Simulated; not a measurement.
# GeAs: the cost of one run

Method: DFT PBE, scalar-relativistic, plane waves, PAW.

**1. The starting structure**

The structure is hexagonal, space group P6/mmm (No. 191). Conventional cell: a = 3.343 Å, b = 3.343 Å, c = 4.611 Å, α = 90.00°, β = 90.00°, γ = 120.00°. Around Ge (site symmetry 6/mmm) lie 2 As at 2.31 Å. As (site symmetry 6/mmm) has 2 Ge at 2.31 Å as nearest neighbours.

Coordinates:

```cif
data_structure
_symmetry_space_group_name_H-M 'P6/mmm'
_symmetry_Int_Tables_number 191
_cell_length_a 3.3428
_cell_length_b 3.3428
_cell_length_c 4.6112
_cell_angle_alpha 90.000
_cell_angle_beta 90.000
_cell_angle_gamma 120.000
_cell_volume 44.62
loop_
_atom_site_label
_atom_site_type_symbol
_atom_site_symmetry_multiplicity
_atom_site_Wyckoff_symbol
_atom_site_fract_x
_atom_site_fract_y
_atom_site_fract_z
_atom_site_occupancy
Ge1 Ge 1 b 0.00000 0.00000 0.50000 1
As1 As 1 a 0.00000 0.00000 0.00000 1
```

The cell is invented: random cell by space group and Wyckoff sites (P6/mmm, No. 191). Its size is a rough estimate.

**2. The guess as it stands, on a coarse mesh**

The input, input.yaml:

```yaml
crystal:
  lattice:
    - [3.34281511, 0.0, 0.0]
    - [-1.67140755, 2.8949628, 0.0]
    - [0.0, 0.0, 4.6112191]
  atoms:
    - { symbol: Ge, position: [0.0, 0.0, 0.5] }
    - { symbol: As, position: [0.0, 0.0, 0.0] }
basis:
  ecutwfc: 420
kpoints:
  mp_grid: { grid: [6, 6, 4] }
hamiltonian:
  xc: pbe
scf:
  occupations: { method: gaussian, width: 0.1 }
  lower_state_search: "off"
output:
  forces: true
  stress: true
  eigenvalues: true
```

On the command line:

```bash
dft run input.yaml --threads 1 --pin off --max-ram 2048MiB --backend cpu --events-out ev --progress --plain --runs-dir out
```

Q: Estimate wall time and peak memory on 1 thread of Arm Neoverse V2, shared host.

About 1.3 s, with a peak of 0.29 GiB.
